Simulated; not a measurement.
**An added O started as a split pair with a Zn atom in wurtzite ZnO, 97 atoms, charge +1**

The calculation used an electronic-structure code, DFT, PBEsol, PAW, plane waves.

Command:

```sh
dft run in.yaml --threads 8 --pin off --max-ram 118750MiB --runs-dir r --events-out ev --progress --plain --backend cuda --devices 0, --max-vram 170GiB
```

The input less its lattice and atoms (starting moments on atoms near the defect: 1 μB in all):

```yaml
crystal:
  symmetry: { detect: false }
kpoints:
  mp_grid: { grid: [1, 1, 1], shift: [0.25, 0.25, 0.25] }
hamiltonian:
  xc: pbesol
total_charge: 1
magnetization:
  spin_polarized: true
scf:
  occupations: { method: fermi_dirac, width: 0.01 }
relax:
  f_tol: 0.03
  max_steps: 80
  escape_saddle: false
  adjacent_minimum: "off"
output:
  forces: true
  eigenvalues: true
  populations: true
  charged_corrections: { epsilon: 8.3 }
```

Start:

```
Zn O
1.0
     9.68977    0.00000    0.00000
     0.00000   11.18878    0.00000
     0.00000    0.00000   10.42904
Zn O
48 49
Direct
  0.16650 0.08270 0.24799
  0.16894 0.08238 0.74738
  0.99907 0.33132 0.25053
  0.99766 0.33264 0.74804
  0.49805 0.08623 0.24748
  0.50102 0.08474 0.75447
  0.32977 0.33174 0.25162
  0.33431 0.33235 0.74866
  0.16698 0.58212 0.25110
  0.16755 0.58093 0.74662
  0.00099 0.83472 0.24707
  0.99775 0.83221 0.74903
  0.83261 0.08737 0.24928
  0.83427 0.08081 0.74985
  0.66583 0.33389 0.24897
  0.66485 0.33530 0.75081
  0.49844 0.58521 0.24940
  0.50233 0.58110 0.74843
  0.33497 0.83001 0.24853
  0.33102 0.83378 0.74781
  0.83232 0.58190 0.24739
  0.83255 0.58369 0.74830
  0.66795 0.83452 0.25147
  0.66836 0.83230 0.74843
  0.00106 0.16647 0.49977
  0.00159 0.16767 0.00183
  0.33481 0.16563 0.49871
  0.33198 0.16715 0.99953
  0.16729 0.41805 0.50154
  0.16584 0.41792 0.99936
  0.00109 0.66722 0.49560
  0.00395 0.66579 0.00127
  0.66796 0.16779 0.49894
  0.66900 0.16821 0.99901
  0.42343 0.35108 0.50089
  0.49884 0.41855 0.99903
  0.33036 0.66833 0.50026
  0.33569 0.66739 0.99913
  0.16744 0.91811 0.49737
  0.16931 0.91524 0.00039
  0.83028 0.41820 0.49694
  0.83731 0.41752 0.99644
  0.66940 0.66668 0.49804
  0.66372 0.66619 0.99867
  0.50169 0.92102 0.50323
  0.49602 0.91572 0.99950
  0.83347 0.91725 0.50380
  0.83130 0.91141 0.99976
  0.00003 0.16490 0.18870
  0.99782 0.16546 0.68977
  0.33468 0.16359 0.18506
  0.33325 0.16728 0.68866
  0.16623 0.41818 0.18911
  0.16636 0.41730 0.69008
  0.99846 0.66377 0.18878
  0.00189 0.66661 0.68804
  0.66609 0.16876 0.19088
  0.66910 0.16657 0.68493
  0.49882 0.41651 0.19076
  0.49831 0.41586 0.68769
  0.33490 0.66692 0.18952
  0.33306 0.66598 0.69007
  0.16655 0.91701 0.18540
  0.16524 0.91507 0.68465
  0.83210 0.41622 0.18949
  0.83734 0.42014 0.69038
  0.66732 0.66991 0.18682
  0.66433 0.67042 0.68827
  0.49908 0.91907 0.18703
  0.49716 0.91848 0.69118
  0.83323 0.91692 0.18664
  0.83601 0.91411 0.68757
  0.16642 0.08315 0.43852
  0.16484 0.08262 0.93693
  0.00329 0.33225 0.43937
  0.99931 0.33430 0.93978
  0.49657 0.08389 0.43611
  0.50220 0.08262 0.93563
  0.33446 0.32887 0.44061
  0.33493 0.33508 0.93827
  0.16826 0.58545 0.44093
  0.16967 0.58158 0.93841
  0.99666 0.83400 0.43630
  0.00104 0.83225 0.93619
  0.83390 0.08383 0.44096
  0.83358 0.08252 0.93938
  0.66897 0.33481 0.43818
  0.66644 0.33521 0.94324
  0.50454 0.58445 0.43735
  0.50129 0.58483 0.93952
  0.33238 0.83356 0.44105
  0.33491 0.83470 0.94038
  0.83183 0.58275 0.43655
  0.83585 0.58111 0.93919
  0.66681 0.83724 0.43948
  0.66735 0.83323 0.93983
  0.57712 0.47611 0.49728
```

Steps:

| step | energy less the first (eV) | largest force component (eV/Å) |
| --- | --- | --- |
| start | 0.000 | 88.655 |
| 1 | -19.851 | 18.708 |
| 2 | -22.782 | 8.146 |
| 3 | -24.133 | 2.539 |
| 4 | -24.573 | 1.616 |
| 5 | -24.885 | 0.600 |
| 6 | -25.022 | 0.249 |
| 7 | -25.029 | 0.391 |
| 8 | -25.065 | 0.070 |
| 9 | -25.070 | 0.058 |
| 10 | -25.070 | 0.045 |
| 11 | -25.070 | 0.022 |

End:

```xyz
97
Lattice="9.6898 0.0000 0.0000 0.0000 11.1888 0.0000 0.0000 0.0000 10.4290" Properties=species:S:1:pos:R:3 pbc="T T T"
Zn    1.6062    0.9292    2.5934
Zn    1.6122    0.9186    7.8285
Zn    0.0110    3.7170    2.6104
Zn    0.0124    3.7156    7.8208
Zn    4.8458    0.9130    2.6089
Zn    4.8460    0.9155    7.8261
Zn    3.2445    3.7134    2.5989
Zn    3.2044    3.6825    7.8454
Zn    1.6054    6.5183    2.5849
Zn    1.6178    6.4917    7.8184
Zn    9.6846    9.3099    2.6034
Zn    0.0001    9.3068    7.8341
Zn    8.0826    0.9152    2.5965
Zn    8.0938    0.9110    7.8342
Zn    6.4692    3.6949    2.5992
Zn    6.5144    3.6771    7.8501
Zn    4.7882    6.5130    2.2473
Zn    4.8714    6.4934    7.7665
Zn    3.2057    9.3232    2.5884
Zn    3.2313    9.3398    7.8157
Zn    8.0588    6.5080    2.5975
Zn    8.1225    6.4854    7.8703
Zn    6.4493    9.2964    2.6005
Zn    6.4633    9.3578    7.8674
Zn    9.6835    1.8787    5.2195
Zn    0.0019    1.8552   10.4257
Zn    3.2208    1.8096    5.2103
Zn    3.2291    1.8377    0.0113
Zn    1.6432    4.6456    5.2038
Zn    1.6151    4.6435    0.0106
Zn    9.6843    7.4555    5.2272
Zn    0.0067    7.4473    0.0154
Zn    6.4940    1.7620    5.2243
Zn    6.4646    1.8276    0.0067
Zn    4.9037    4.3105    5.3309
Zn    4.8541    4.6150   10.3631
Zn    2.9771    7.6285    5.2816
Zn    3.2032    7.4660   10.3225
Zn    1.5527   10.3097    5.2194
Zn    1.6039   10.2502   10.4273
Zn    8.0885    4.6339    5.2074
Zn    8.0899    4.6322    0.0247
Zn    6.7073    7.5732    5.3710
Zn    6.4717    7.4510   10.3729
Zn    4.8313   10.2347    5.2101
Zn    4.8353   10.2512    0.0171
Zn    8.0851   10.2512    5.2194
Zn    8.0835   10.2432    0.0206
O     9.6850    1.8617    1.9677
O     0.0035    1.8542    7.1912
O     3.2337    1.8471    1.9826
O     3.2314    1.8344    7.1822
O     1.6300    4.6508    1.9841
O     1.6295    4.6413    7.1759
O     9.6716    7.4469    1.9829
O     0.0143    7.4438    7.1925
O     6.4611    1.8316    1.9748
O     6.4721    1.8272    7.1945
O     4.8613    4.6119    1.9266
O     4.8596    4.5847    7.2657
O     3.1523    7.4943    1.8644
O     3.2371    7.4517    7.1869
O     1.5922   10.2568    1.9675
O     1.6045   10.2441    7.1872
O     8.0789    4.6439    1.9935
O     8.0849    4.6476    7.1837
O     6.4555    7.4416    1.9418
O     6.5169    7.4733    7.3029
O     4.8374   10.2333    1.9885
O     4.8523   10.2402    7.1806
O     8.0643   10.2334    1.9902
O     8.0830   10.2400    7.1896
O     1.5933    0.9517    4.5656
O     1.6133    0.9216    9.7965
O     0.0238    3.7292    4.5810
O     0.0067    3.7168    9.7926
O     4.8497    0.9065    4.5835
O     4.8436    0.9183    9.7969
O     3.2481    3.6901    4.5804
O     3.2169    3.7007    9.8070
O     1.5657    6.5088    4.5669
O     1.5951    6.4975    9.7778
O     9.6803    9.3030    4.5811
O     9.6859    9.3038    9.8019
O     8.1112    0.8959    4.5701
O     8.0835    0.9096    9.8020
O     6.5355    3.6107    4.5710
O     6.4881    3.6941    9.8095
O     4.3379    6.7424    4.1642
O     4.8406    6.5060    9.7743
O     3.1705    9.4085    4.5655
O     3.2247    9.3407    9.7760
O     8.1140    6.5012    4.5772
O     8.0897    6.4959    9.8288
O     6.4580    9.3078    4.5870
O     6.4564    9.3299    9.8280
O     5.3116    6.2186    5.0076
```

The calculation finished and met its thresholds.

Time: 18 s of wall time on one NVIDIA GB200 with 8 processor threads, on a host shared with other runs; peak host memory 2.1 GiB.

How much energy did the relaxation gain, and which atom moved most?

25.07 eV in 11 steps, from a start with small random displacements (neighbours that lie too close to an added atom are first pushed off); atom 97 (O) moved 0.95 Å, the median atom 0.05 Å (drift of the whole cell removed).

The moment started at 1 μB and ended at 0.9 μB; no other spin state is shown. The one k point has no symmetry partners, which can distort the end along one axis.
